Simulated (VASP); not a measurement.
# GeSe (strained rocksalt), r²SCAN single-point calculation: VASP's output and the unnamed code's

POSCAR

```
Ge Se
 1.0000000000000000
     0.0000000000000000    2.8777897579000000    2.8777897579000000
     2.8777897579000000    0.0000000000000000    2.8777897579000000
     2.8777897579000000    2.8777897579000000    0.0000000000000000
 Ge  Se
   1   1
Cartesian
  0.0000000000000000  0.0000000000000000  0.0000000000000000
  2.8777897579000000  2.8777897579000000  2.8777897579000000
```

VASP ran with the recommended PBE PAW datasets (20 valence electrons in the cell).

From OUTCAR

```
k-points           NKPTS =     29   k-points in BZ     NKDIM =     29   number of bands    NBANDS=     17

   NELECT =      20.0000    total number of electrons

   dimension x,y,z NGX =    30 NGY =   30 NGZ =   30
   dimension x,y,z NGXF=    60 NGYF=   60 NGZF=   60

  energy-cutoff  :      520.00
  volume of cell :       47.67
      direct lattice vectors                 reciprocal lattice vectors
     0.000000000  2.877789758  2.877789758    -0.173744450  0.173744450  0.173744450
     2.877789758  0.000000000  2.877789758     0.173744450 -0.173744450  0.173744450
     2.877789758  2.877789758  0.000000000     0.173744450  0.173744450 -0.173744450

 k-points in reciprocal lattice and weights: KPOINTS created by Atomic Simulation Env
   0.00000000  0.00000000  0.00000000       0.002
   0.12500000  0.00000000  0.00000000       0.016
   0.25000000  0.00000000  0.00000000       0.016
   0.37500000  0.00000000  0.00000000       0.016
   0.50000000  0.00000000  0.00000000       0.008
   0.12500000  0.12500000  0.00000000       0.012
   0.25000000  0.12500000  0.00000000       0.047
   0.37500000  0.12500000  0.00000000       0.047
   ...

 E-fermi :   4.4815

 k-point     1 :       0.0000    0.0000    0.0000
  band No.  band energies     occupation
      1     -21.6190      2.00000
      2     -21.6190      2.00000
      3     -21.6145      2.00000
      4     -21.6145      2.00000
      5     -21.6145      2.00000
      6     -10.6733      2.00000
      7      -1.5186      2.00000
      8       1.9918      2.00000
      9       1.9918      2.00000
     10       1.9918      2.00000
     11       8.3734      0.00000
     12       8.3734      0.00000
     13       8.3734      0.00000
     14      10.9121      0.00000
     15      10.9121      0.00000
     16      10.9121      0.00000
     17      13.0944      0.00000

 k-point     2 :       0.1250    0.0000    0.0000
  band No.  band energies     occupation
      1     -21.6192      2.00000
      2     -21.6192      2.00000
      3     -21.6144      2.00000
      4     -21.6141      2.00000
      5     -21.6141      2.00000
      6     -10.5288      2.00000
      7      -2.1761      2.00000
      8       2.0095      2.00000
      9       2.0095      2.00000
     10       2.4316      2.00000
     11       7.6432      0.00000
     12       7.6432      0.00000
     13       7.6886      0.00000
     14      10.8989      0.00000
     15      11.3110      0.00000
     16      11.3110      0.00000
     17      14.2056      0.00000

 k-point     3 :       0.2500    0.0000    0.0000
  band No.  band energies     occupation
      1     -21.6199      2.00000
      2     -21.6199      2.00000
      3     -21.6141      2.00000
      4     -21.6129      2.00000
      5     -21.6129      2.00000
      6     -10.1278      2.00000
      7      -3.4693      2.00000
      8       2.0790      2.00000
      9       2.0791      2.00000
     10       3.1589      2.00000
     11       6.4174      0.00000
     12       6.4174      0.00000
     13       6.4613      0.00000
     14      11.3738      0.00000
     15      12.4335      0.00000
     16      12.4335      0.00000
     17      16.6100      0.00000

 k-point     4 :       0.3750    0.0000    0.0000
  band No.  band energies     occupation
      1     -21.6207      2.00000
      2     -21.6207      2.00000
      3     -21.6138      2.00000
      4     -21.6117      2.00000
      5     -21.6117      2.00000
      6      -9.6079      2.00000
      7      -4.6631      2.00000
      8       2.2017      2.00000
      9       2.2017      2.00000
     10       3.7982      2.00000
     11       5.3552      0.00000
     12       5.4602      0.00000
     13       5.4602      0.00000
     14      12.6731      0.00000
     15      14.1890      0.00000
     16      14.1890      0.00000
     17      16.8786      0.00000

 k-point     5 :       0.5000    0.0000    0.0000
  band No.  band energies     occupation
      1     -21.6210      2.00000
      2     -21.6210      2.00000
      3     -21.6137      2.00000
      4     -21.6111      2.00000
      5     -21.6111      2.00000
      6      -9.3286      2.00000
      7      -5.1854      2.00000
      8       2.2769      2.00000
      9       2.2769      2.00000
     10       4.3678      1.99326
     11       4.5953      0.00674
     12       5.0897      0.00000
     13       5.0897      0.00000
     14      14.1448      0.00000
     15      15.3703      0.00000
     16      16.1822      0.00000
     17      16.1822      0.00000

 ...

  Total       -1.1462291     -1.1462291     -1.1462291     -0.0000000      0.0000000      0.0000000
  in kB      -38.5278546    -38.5278546    -38.5278546     -0.0000000      0.0000000      0.0000000
  external PRESSURE =     -38.5278546 kB  Pullay stress =       0.0000000 kB

 POSITION                                       TOTAL-FORCE (eV/Angst)
 -----------------------------------------------------------------------------------
      0.00000      0.00000      0.00000         0.000000      0.000000      0.000000
      2.87779      2.87779      2.87779        -0.000000     -0.000000      0.000000
 -----------------------------------------------------------------------------------
    total drift:                               -0.000000      0.000000      0.000000

  FREE ENERGIE OF THE ION-ELECTRON SYSTEM (eV)
  ---------------------------------------------------
  free  energy   TOTEN  =       -28.4175616753 eV

  energy  without entropy=      -28.4175475757  energy(sigma->0) =      -28.41755463
```

Each program uses its own PAW datasets. VASP's cell holds 20 valence electrons and the unnamed code's 30. The unnamed code's stress includes a Pulay correction; VASP's doesn't.

Task: What does the unnamed code give for the same cell and level of theory?

Result: gap between bands v and c 0.23 eV; least direct gap 0.23 eV; pressure -3.8 GPa.

The unnamed code printed

```
SCF 1 converged in 6 iterations: F = -9781.263816 eV  dr2 = 4.92e-8
  greatest PAW one-centre occupation: 1.000 electrons in one spin orbital (limit 2), on the Se atom at site 1 (counted from 0), in its partial waves of l = 2
NSCF: frozen V_eff on 7 k-points
SCF converged after 6 iterations
Free energy (F): -9781.263816 eV
Harris-Foulkes:  -9781.263816 eV  (|F-HF|=1.59e-8)
Internal energy: -9781.263802 eV  (E = F + TS)
E sigma→0 (E₀):  -9781.263809 eV
Entropy (-TS):   -0.000014 eV (-0.007 meV/atom)
Fermi energy:    8.615240 eV
--- Per-component energies (eV) ---
  E_band       = -555.372821
  E_kinetic    = 225.228505
  E_local      = -4671.665563  (includes V_loc(G=0)·N_el)
  E_nonlocal   = -181.022369
  E_hartree    = 2170.992456
  E_xc         = -165.937769
  E_vxc        = -171.813954  (∫ρ·V_xc dr)
  E_paw        = -3952.931478  (= ΣΔE_a)
  E_vpaw       = -107.199287  (= ΣTr[D̂ρ^β])
  E_aug_tail   = -0.000176  (compensation charges beyond the density's cutoff)
  E_vtau       = 9.111639  (kinetic-family band-sum trace: ∫τ·v_τ [+ j·A + Jᵃ·Aᵃ] dr)
  E_ewald      = -3203.076874
  E_core_change = -2.850536  (= ΣΔE_core)
  E_smearing   = -0.000014  (= −TS)
  E_closure    = -0.000000  (closes the sum)
  Σ components = -9781.263816   (vs F -9781.263816, Δ=0.00e0)
--- Forces (eV/Å), atoms counted from 1 ---
  atom   1  Ge    -0.00000000     0.00000000     0.00000000
  atom   2  Se     0.00000000    -0.00000000     0.00000000
  max |Σ_I F_I| component: 1.31e-31 eV/Å
--- Stress (GPa, compression-positive) ---
       -3.805950      -0.000000       0.000000
       -0.000000      -3.805950       0.000000
        0.000000       0.000000      -3.805950
  P = ⅓ Tr σ = -3.8059 GPa (-38.059 kbar)
--- Band table (eV; the first three rows and the last of 29) ---
  k-point 0: bands = ["-40.3080", "-40.3080", "-40.3053", "-40.3053", "-40.3053", "-17.4428", "-17.4428", "-17.4399", "-17.4399", "-17.4399", "-6.5398", "2.6210", "6.1230", "6.1230", "6.1230", "12.5062", "12.5062", "12.5062", "15.0433"]
  k-point 1: bands = ["-40.3080", "-40.3080", "-40.3053", "-40.3052", "-40.3052", "-17.4430", "-17.4430", "-17.4398", "-17.4395", "-17.4395", "-6.3951", "1.9615", "6.1405", "6.1405", "6.5640", "11.7749", "11.7749", "11.8221", "15.0310"]
  k-point 2: bands = ["-40.3080", "-40.3080", "-40.3052", "-40.3052", "-40.3052", "-17.4438", "-17.4438", "-17.4395", "-17.4382", "-17.4382", "-5.9934", "0.6654", "6.2096", "6.2096", "7.2921", "10.5480", "10.5480", "10.5954", "15.5076"]
  k-point 28: bands = ["-40.3081", "-40.3080", "-40.3051", "-40.3051", "-40.3049", "-17.4484", "-17.4426", "-17.4382", "-17.4382", "-17.4346", "-4.8285", "-0.0012", "3.1961", "3.1961", "7.4396", "9.6562", "14.1005", "14.1005", "15.9646"]
```

Run time: the r2SCAN single point behind this (2 atoms in its input) took 1.8 min of wall time on one MPI rank of Intel Xeon Platinum 8488C. The command was `mpirun -np 1 vasp_std`. The host was shared with other jobs, which can slow a run.
